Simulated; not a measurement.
Structures of NaSrBr3: which is lowest?

Plane-wave DFT with scalar-relativistic PAW potentials, cutoff 420 eV, Γ-centred meshes chosen by cell and gap, Gaussian smearing with energies taken to zero width. Every cell was relaxed (cell and atoms) in a run of its own, within the symmetry of its start. Functional: PBE.

Relaxed structures (starts from databases or built by putting these elements on another compound's sites):
A. R-3c, 10 atoms in the computed cell, a = 7.911 Å, c = 18.231 Å; sites (symmetry × multiplicity) Na -3. × 6, Sr 32 × 6, Br .2 × 18; start: built
B. P4mm, 5 atoms in the computed cell, a = 5.176 Å, c = 7.197 Å; sites (symmetry × multiplicity) Na 4mm × 1, Sr 4mm × 1, Br 2mm. × 2 + 4mm × 1; start: built
C. Pm-3m, 5 atoms in the computed cell, a = 5.961 Å; sites (symmetry × multiplicity) Na m-3m × 1, Sr m-3m × 1, Br 4/mm.m × 3; start: built

Q: Rank them by energy. Could pressure change the order?

A:
| structure | group | E − E(lowest) (meV/atom) | V (Å³/atom) | gap on mesh (eV) |
| --- | --- | --- | --- | --- |
| A | R-3c | 0.0 | 32.93 | 3.44 |
| B | P4mm | 68 | 38.56 | 3.15 |
| C | Pm-3m | 110 | 42.37 | 2.96 |

A is lowest, 68 meV/atom under B. The lowest is also the densest of these, so pressure wouldn't bring one of the others in at first order. Other structures may lie lower than all of these, and vibrations aren't counted.

Time and hardware: 3 timed runs behind this (PBE cell relaxation; inputs of 5 to 10 atoms) took 13 s to 2.6 min of wall time each, on one thread of Arm Neoverse V1. Launch command: `dft run input.yaml --threads 1 --pin off --max-ram 2560MiB --backend cpu --events-out ev --progress --plain --runs-dir out`. The hosts were shared, so the times are rough. The program was a development build.
